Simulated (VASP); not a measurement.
# Si12Ni2H (an interface model) in VASP: work function with PBE

Aim: the work function of Si12Ni2H (an interface model) with PBE.

Everything below comes from runs of VASP 6.6.1. Logs are shortened: lines on timing, memory, paths and dates and some standing lists are left out, and cuts for length are marked.

## (1) The structure

The cell holds a interface, 15 atoms: a = 3.867 Å, b = 3.867 Å, c = 29.975 Å, α = 90.00°, β = 90.00°, γ = 120.00°.

The cell was built by a generator and needn't be a form met in nature.

## (2) Work function, PBE

File INCAR:

```
SYSTEM = Si12Ni2H
PREC = Accurate ; ENCUT = 520
EDIFF = 1E-6 ; ISMEAR = 1
SIGMA = 0.1 ; LREAL = .FALSE.
LASPH = .TRUE. ; NELM = 150
ALGO = Normal ; ISIF = 2
LWAVE = .FALSE. ; LCHARG = .TRUE.
LDIPOL = .TRUE. ; IDIPOL = 3
DIPOL = 0.5 0.5 0.527 ; GGA = PE
LVHAR = .TRUE. ; LVACPOTAV = .TRUE.
KPAR = 4
```

File KPOINTS:

```
regular mesh
0
G
  10 10 1
  0 0 0
```

File POSCAR:

```
Si12Ni2H                                
1.0
    3.8668983000      0.0000000000      0.0000000000
   -1.9334491000      3.3488322000      0.0000000000
    0.0000000000      0.0000000000     29.9752887400
  Si              Ni              H             
    12     2     1
Direct
     0.0000000000000000    1.0000000000000000    0.2474522359678183
     0.6666669999999968    0.3333330000000032    0.2728646157919430
     0.6666669999999968    0.3333330000000032    0.3516952523929132
     0.3333330000000032    0.6666669999999968    0.3780302629677055
     0.3333330000000032    0.6666669999999968    0.4569406131859465
     0.0000000000000000    1.0000000000000000    0.4829369676367432
     0.0000000000000000    1.0000000000000000    0.5627920745243350
     0.6666669999999968    0.3333330000000032    0.5923225959029673
     0.0000000000000000    1.0000000000000000    0.6527956483137833
     0.3333340000000007    0.6666659999999993    0.7010303098332251
     0.6666669999999968    0.3333330000000032    0.7544181642690709
     1.0000000000000000    1.0000000000000000    0.8009500546576775
     0.6666669999999968    0.3333330000000032    0.6739533797261720
     0.3333340000000007    0.6666659999999993    0.7779089014996049
     0.0000000000000000    1.0000000000000000    0.1972350133300945
```

Potentials or basis: VASP PAW PBE potentials, release 64 (Si, Ni, H).

Launch:

```console
$ cat potpaw_PBE.64/Si/POTCAR potpaw_PBE.64/Ni/POTCAR potpaw_PBE.64/H/POTCAR > POTCAR
$ mpirun -np 4 vasp_std > vasp.out
```

OUTCAR:

```text
SYSTEM = Si12Ni2H
   PREC = Accurate
   ENCUT = 520
   EDIFF = 1E-6
   ISMEAR = 1
   LREAL = .FALSE.
   LASPH = .TRUE.
   NELM = 150
   ISIF = 2
   GGA = PE

 ion  position               nearest neighbor table
   1  0.000  0.000  0.247-  15 1.51   2 2.36   2 2.36   2 2.36
   2  0.667  0.333  0.273-   1 2.36   1 2.36   1 2.36   3 2.36
   3  0.667  0.333  0.352-   2 2.36   4 2.37   4 2.37   4 2.37
   4  0.333  0.667  0.378-   5 2.37   3 2.37   3 2.37   3 2.37
   5  0.333  0.667  0.457-   6 2.36   6 2.36   6 2.36   4 2.37
   6  0.000  0.000  0.483-   5 2.36   5 2.36   5 2.36   7 2.39
   7  0.000  0.000  0.563-   6 2.39   8 2.40   8 2.40   8 2.40   9 2.70
   8  0.667  0.333  0.592-   7 2.40   7 2.40   7 2.40  13 2.45   9 2.88   9 2.88   9 2.88
   9  0.000  0.000  0.653-  13 2.32  13 2.32  13 2.32  10 2.66  10 2.66  10 2.66   7 2.70   8 2.88
                             8 2.88   8 2.88
  10  0.333  0.667  0.701-  14 2.30  13 2.38  13 2.38  13 2.38   9 2.66   9 2.66   9 2.66  11 2.75
                            11 2.75  11 2.75
  11  0.667  0.333  0.754-  14 2.34  14 2.34  14 2.34  13 2.41  12 2.63  12 2.63  12 2.63  10 2.75
                            10 2.75  10 2.75
  12  0.000  0.000  0.801-  14 2.34  14 2.34  14 2.34  11 2.63  11 2.63  11 2.63
  13  0.667  0.333  0.674-   9 2.32   9 2.32   9 2.32  10 2.38  10 2.38  10 2.38  11 2.41   8 2.45

  14  0.333  0.667  0.778-  10 2.30  12 2.34  12 2.34  12 2.34  11 2.34  11 2.34  11 2.34
  15  0.000  0.000  0.197-   1 1.51

  LATTYP: Found a hexagonal cell.
 ALAT       =     3.8668983000
 C/A-ratio  =     7.7517654757

  Lattice vectors:

 A1 = (   3.8668983000,   0.0000000000,   0.0000000000)
 A2 = (  -1.9334491000,   3.3488322000,   0.0000000000)
 A3 = (   0.0000000000,   0.0000000000,  29.9752887400)

Analysis of symmetry for initial positions (statically):
=====================================================================
 Subroutine PRICEL returns:
 Original cell was already a primitive cell.

 Routine SETGRP: Setting up the symmetry group for a
 hexagonal supercell.

 Subroutine GETGRP returns: Found  6 space group operations
 (whereof  6 operations were pure point group operations)
 out of a pool of 24 trial point group operations.

The static configuration has the point symmetry C_3v.

Analysis of symmetry for dynamics (positions and initial velocities):
=====================================================================
 Subroutine PRICEL returns:
 Original cell was already a primitive cell.

 Routine SETGRP: Setting up the symmetry group for a
 hexagonal supercell.

 Subroutine GETGRP returns: Found  6 space group operations
 (whereof  6 operations were pure point group operations)
 out of a pool of 24 trial point group operations.

The dynamic configuration has the point symmetry C_3v.

 Subroutine INISYM returns: Found  6 space group operations
 (whereof  6 operations are pure point group operations),
 and found     1 'primitive' translations

----------------------------------------------------------------------------------------

                                     Primitive cell

  volume of cell :     388.1678

  direct lattice vectors                    reciprocal lattice vectors
     3.866898300  0.000000000  0.000000000     0.258605198  0.149305775  0.000000000
    -1.933449100  3.348832200  0.000000000     0.000000000  0.298611558  0.000000000
     0.000000000  0.000000000 29.975288740     0.000000000  0.000000000  0.033360813

  length of vectors
     3.866898300  3.866898308 29.975288740     0.298611558  0.298611558  0.033360813

  position of ions in fractional coordinates (direct lattice)
     0.000000000  0.000000000  0.247452236
     0.666667000  0.333333000  0.272864616
     0.666667000  0.333333000  0.351695252
     0.333333000  0.666667000  0.378030263
     0.333333000  0.666667000  0.456940613
     0.000000000  0.000000000  0.482936968
     0.000000000  0.000000000  0.562792075
     0.666667000  0.333333000  0.592322596
     0.000000000  0.000000000  0.652795648
     0.333334000  0.666666000  0.701030310
     0.666667000  0.333333000  0.754418164
     0.000000000  0.000000000  0.800950055
     0.666667000  0.333333000  0.673953380
     0.333334000  0.666666000  0.777908901
     0.000000000  0.000000000  0.197235013

  ion indices of the primitive-cell ions
   primitive index   ion index
                 1           1
                 2           2
                 3           3
                 4           4
                 5           5
                 6           6
                 7           7
                 8           8
                 9           9
                10          10
                11          11
                12          12
                13          13
                14          14
                15          15

----------------------------------------------------------------------------------------

 KPOINTS: regular mesh

Automatic generation of k-mesh.
 Grid dimensions read from file:
 generate k-points for:   10   10    1

 Generating k-lattice:

  Cartesian coordinates                     Fractional coordinates (reciprocal lattice)
     0.025860520  0.014930578  0.000000000     0.100000000  0.000000000  0.000000000
     0.000000000  0.029861156  0.000000000     0.000000000  0.100000000  0.000000000
     0.000000000  0.000000000  0.033360813     0.000000000  0.000000000  1.000000000

  Length of vectors
     0.029861156  0.029861156  0.033360813

  Shift w.r.t. Gamma in fractional coordinates (k-lattice)
     0.000000000  0.000000000  0.000000000

 Subroutine IBZKPT returns following result:
 ===========================================

 Found     14 irreducible k-points:

 Following reciprocal coordinates:
            Coordinates               Weight
  0.000000  0.000000  0.000000      1.000000
  0.100000  0.000000  0.000000      6.000000
  0.200000  0.000000  0.000000      6.000000
  0.300000 -0.000000  0.000000      6.000000
  0.400000  0.000000  0.000000      6.000000
  0.500000 -0.000000  0.000000      3.000000
  0.100000  0.100000  0.000000      6.000000
  0.200000  0.100000  0.000000     12.000000
  0.300000  0.100000  0.000000     12.000000
  0.400000  0.100000  0.000000     12.000000
  0.200000  0.200000  0.000000      6.000000
  0.300000  0.200000  0.000000     12.000000
  0.400000  0.200000  0.000000      6.000000
  0.300000  0.300000  0.000000      6.000000
   k-points           NKPTS =     14   k-points in BZ     NKDIM =     14   number of bands    NBANDS=     42
   number of dos      NEDOS =    301   number of ions     NIONS =     15
   total plane-waves  NPLWV = 201600
   dimension x,y,z NGX =    30 NGY =   30 NGZ =  224
   dimension x,y,z NGXF=    60 NGYF=   60 NGZF=  448
   ions per type =              12   2   1
   NGX,Y,Z   is equivalent  to a cutoff of  12.90, 12.90, 12.42 a.u.
   NGXF,Y,Z  is equivalent  to a cutoff of  25.80, 25.80, 24.85 a.u.
 SYSTEM =  Si12Ni2H
   PREC   = accura    normal or accurate (medium, high low for compatibility)
   ISTART =      0    job   : 0-new  1-cont  2-samecut
   ICHARG =      2    charge: 1-file 2-atom 10-const
   ISPIN  =      1    spin polarized calculation?
   LNONCOLLINEAR =      F non collinear calculations
   LSORBIT =      F    spin-orbit coupling
   LASPH  =      T    aspherical Exc in radial PAW
   ENCUT  =  520.0 eV  38.22 Ry    6.18 a.u.   7.19  7.19 55.73*2*pi/ulx,y,z
   NELM   =    150;   NELMIN=  2; NELMDL= -5     # of ELM steps
   EDIFF  = 0.1E-05   stopping-criterion for ELM
   LREAL  =      F    real-space projection
   EDIFFG = 0.1E-04   stopping-criterion for IOM
   NSW    =      0    number of steps for IOM
   IBRION =     -1    ionic relax: 0-MD 1-quasi-New 2-CG
   NFREE  =      0    steps in history (QN), initial steepest desc. (CG)
   ISIF   =      2    stress and relaxation
   ISYM   =      2    0-nonsym 1-usesym 2-fastsym
   POTIM  = 0.5000    time-step for ionic-motion
   TEBEG  =    0.0;   TEEND  =   0.0 temperature during run
   PSTRESS=    0.0 pullay stress
   NELECT =      69.0000    total number of electrons
   NUPDOWN=      -1.0000    fix difference up-down
   EMIN   =  10.00;   EMAX   =-10.00  energy-range for DOS
   EFERMI =   0.00;   METHOD = LEGACY
   ISMEAR =     1;   SIGMA  =   0.10  broadening in eV -4-tet -1-fermi 0-gaus
   EFERMI_NEDOS =   21; number of points for ismear=-14 and -15
   IALGO  =     38    algorithm
   IMIX   =      4    mixing-type and parameters
     AMIX     =   0.40;   BMIX     =  1.00
     AMIX_MAG =   1.60;   BMIX_MAG =  1.00
  volume/ion in A,a.u.               =      25.88       174.63
  Fermi-wavevector in a.u.,A,eV,Ry     =   0.920488  1.739470 11.528186  0.847298
  Thomas-Fermi vector in A             =   2.045799
   LORBIT       =      0    0 simple, 1 ext, 2 COOP (PROOUT), +10 PAW based schemes
   GGA     = PE    functional components
   LHFCALC =     F    Hartree Fock is set to
   AEXX    =    0.0000 exact exchange contribution
   IVDW    =     0    specifies the selected vdW correction
   LEPSILON=     F    determine dielectric tensor
   LRPA    =     F    only Hartree local field effects (RPA)
 non-spin polarized calculation
 Methfessel and Paxton  Order N= 1 SIGMA  =   0.10
  energy-cutoff  :      520.00
  volume of cell :      388.17
 maximum number of plane-waves:     10502
 NGX is ok and might be reduce to    30
   NGX = 15   NGY = 15   NGZ =111

 dipolmoment           0.000000      0.000000     -0.002844 electrons x Angstroem

 number of electron      69.0000004 magnetization

 dipolmoment           0.000000      0.000000      0.007555 electrons x Angstroem

 Free energy of the ion-electron system (eV)
  ---------------------------------------------------
  ext. energy  EPLUGINS =         0.00000000
  ---------------------------------------------------
  free energy    TOTEN  =       -79.78720756 eV

  energy without entropy =      -79.79212480  energy(sigma->0) =      -79.78884664

 E-fermi :   3.0357     XC(G=0):  -6.9300

 val. band max:        2.9774594061   @ k =   0.0000   0.0000   0.0000
 cond. band min:       3.0925140887   @ k =   0.4000   0.2000   0.0000
 fundamental gap:      0.1150546826
 Fermi energy:         3.0357080184

 k-point     1 :       0.0000    0.0000    0.0000
  band No.  band energies     occupation
      1     -10.2238      2.00000
      2      -9.2035      2.00000
      3      -8.8869      2.00000
      4      -8.3456      2.00000
      5      -7.7535      2.00000
      6      -7.2631      2.00000
[... 34 lines left out ...]
     41       4.9893     -0.00000
     42       4.9893     -0.00000
[... 544 lines left out ...]
      2      -6.5682      2.00000
      3      -6.2509      2.00000
      4      -5.9970      2.00000
      5      -5.9033      2.00000
      6      -5.6145      2.00000
[... 34 lines left out ...]
     41       5.6875      0.00000
     42       6.0148      0.00000

------------------------ aborting loop because EDIFF is reached ----------------------------------------

  FORCE on cell =-STRESS in cart. coord.  units (eV):
  Direction    XX          YY          ZZ          XY          YZ          ZX
  --------------------------------------------------------------------------------------
  -------------------------------------------------------------------------------------
  Total       -1.3470782     -1.3470783     -0.0580490     -0.0000000     -0.0000000     -0.0000000
  in kB       -5.5601165     -5.5601166     -0.2395995     -0.0000001     -0.0000000     -0.0000000
  external PRESSURE =      -3.7866109 kB  Pullay stress =       0.0000000 kB

 VOLUME and BASIS-vectors are now :
 -----------------------------------------------------------------------------
  energy-cutoff  :      520.00
  volume of cell :      388.17
      direct lattice vectors                 reciprocal lattice vectors
     3.866898300  0.000000000  0.000000000     0.258605198  0.149305775  0.000000000
    -1.933449100  3.348832200  0.000000000     0.000000000  0.298611558  0.000000000
     0.000000000  0.000000000 29.975288740     0.000000000  0.000000000  0.033360813

 POSITION                                       TOTAL-FORCE (eV/Angst)
 -----------------------------------------------------------------------------------
      0.00000      0.00000      7.41745        -0.000000      0.000000     -0.014455
      1.93345      1.11628      8.17920        -0.000000      0.000000     -0.014891
      1.93345      1.11628     10.54217        -0.000000     -0.000000      0.015217
     -0.00000      2.23256     11.33157         0.000000     -0.000000     -0.009744
     -0.00000      2.23256     13.69693        -0.000000      0.000000      0.011041
      0.00000      0.00000     14.47618         0.000000      0.000000      0.001786
      0.00000      0.00000     16.86985        -0.000000      0.000000      0.006170
      1.93345      1.11628     17.75504         0.000000     -0.000000     -0.003424
      0.00000      0.00000     19.56774        -0.000000      0.000000      0.004862
      0.00000      2.23255     21.01359         0.000000     -0.000000     -0.008010
      1.93345      1.11628     22.61390        -0.000000      0.000000      0.007135
      0.00000      0.00000     24.00871         0.000000     -0.000000      0.001324
      1.93345      1.11628     20.20195        -0.000000      0.000000     -0.009736
      0.00000      2.23255     23.31804         0.000000     -0.000000     -0.002034
      0.00000      0.00000      5.91218        -0.000000      0.000000      0.014759
 -----------------------------------------------------------------------------------
    total drift:                               -0.000600      0.000347     -0.001385

  FREE ENERGIE OF THE ION-ELECTRON SYSTEM (eV)
  ---------------------------------------------------
  free  energy   TOTEN  =       -79.7872075573 eV

  energy  without entropy=      -79.7921248035  energy(sigma->0) =      -79.78884664

 vacuum level on the upper side and lower side of the slab         7.457         7.353
```

Run time: 4.2 min. Hardware: 4 MPI ranks of Intel Xeon 6975P-C (Granite Rapids), shared host; peak memory 0.58 GiB.

Results:

```yaml
Free_energy: -79.7872 eV
Largest_force: 0.015 eV/Å
Band_gap_on_the_k_mesh: none (metal or under the smearing width)
Work_function_of_the_upper_face: 4.42 eV
Work_function_of_the_lower_face: 4.32 eV
```

Forces on the atoms (eV/Å):
```
Si   0.000  0.000 -0.014
Si   0.000  0.000 -0.015
Si   0.000  0.000  0.015
Si   0.000  0.000 -0.010
Si   0.000  0.000  0.011
Si   0.000  0.000  0.002
Si   0.000  0.000  0.006
Si   0.000  0.000 -0.003
Si   0.000  0.000  0.005
Si   0.000  0.000 -0.008
Si   0.000  0.000  0.007
Si   0.000  0.000  0.001
Ni   0.000  0.000 -0.010
Ni   0.000  0.000 -0.002
H    0.000  0.000  0.015
```

Spin polarisation is off, so any magnetic state and its effect on volume and gap are missing.
